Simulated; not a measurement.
Structure relaxation of Al3Cu2

Method: DFT PBE, scalar-relativistic, plane waves, PAW. Cutoff 420 eV, Γ-centred k mesh, Gaussian smearing, no spin polarisation in the final step.

The start puts Al3Cu2 on the tetradymite structure type (R-3m, No. 166), with Cu in place of Bi, Al in place of Te, at a guessed volume.

```
CELL_PARAMETERS angstrom
1.65647 0.95636 7.67858
-1.65647 0.95636 7.67858
0.00000 -1.91273 7.67858
ATOMIC_POSITIONS crystal
Al 0.00000 0.00000 0.00000
Al 0.20950 0.20950 0.20950
Al 0.79050 0.79050 0.79050
Cu 0.40000 0.40000 0.40000
Cu 0.60000 0.60000 0.60000
```

Steps on the 6×6×6 mesh (5 atoms). 11 of 14 steps are shown, and the free energy counts from the last. Trial steps that were taken back and renewals of the plane-wave basis can be among the rows.

| step | ΔF (meV/atom) | V (Å³/atom) | P (GPa) | largest force component (eV/Å) |
| --- | --- | --- | --- | --- |
| 1 | 420.8 | 14.60 | 14.76 | 1.131 |
| 2 | 331.0 | 15.50 | 6.51 | 0.923 |
| 3 | 273.8 | 16.04 | 1.26 | 0.228 |
| 5 | 159.4 | 15.74 | -2.54 | 0.291 |
| 6 | 93.8 | 15.26 | -3.81 | 0.312 |
| 7 | 66.7 | 14.11 | -0.52 | 0.383 |
| 8 | 64.5 | 13.98 | 2.45 | 0.052 |
| 9 | 62.8 | 14.24 | -0.11 | 0.047 |
| 12 | 2.1 | 14.64 | -0.87 | 0.044 |
| 13 | 0.2 | 14.42 | 0.17 | 0.027 |
| 14 | 0.0 | 14.42 | 0.18 | 0.027 |

A final relaxation ran on a 18×18×18 mesh. The relaxed crystal, R-3m (No. 166):

```cif
data_structure
_symmetry_space_group_name_H-M 'R-3m:H'
_symmetry_Int_Tables_number 166
_cell_length_a 2.8338
_cell_length_b 2.8338
_cell_length_c 31.0004
_cell_angle_alpha 90.000
_cell_angle_beta 90.000
_cell_angle_gamma 120.000
_cell_volume 215.59
loop_
_atom_site_label
_atom_site_type_symbol
_atom_site_symmetry_multiplicity
_atom_site_Wyckoff_symbol
_atom_site_fract_x
_atom_site_fract_y
_atom_site_fract_z
_atom_site_occupancy
Al1 Al 3 a 0.00000 0.00000 0.00000 1
Al2 Al 6 c 0.33333 0.66667 0.87036 1
Cu1 Cu 6 c 0.66667 0.33333 0.73197 1
```

```json
{"Volume per atom": "14.37 Å³", "Density": "4.81 g/cm³", "Energy over the elements": "-0.10 eV/atom", "Gap on the 18×18×18 mesh": "0 eV (a metal)"}
```

Formation energies are uncorrected and refer to the elements' standard structures at the same level.

The final run used a 18×18×18 mesh on its 5-atom cell and 0.10 eV smearing. The k mesh leaves about 4 meV/atom of noise in metals.

Symmetry constrained the relaxation, so the result can be a saddle point.

Cost: 3 runs of about 5.5 core-minutes in all, on Intel Xeon Platinum 8375C (Ice Lake) (shared hosts).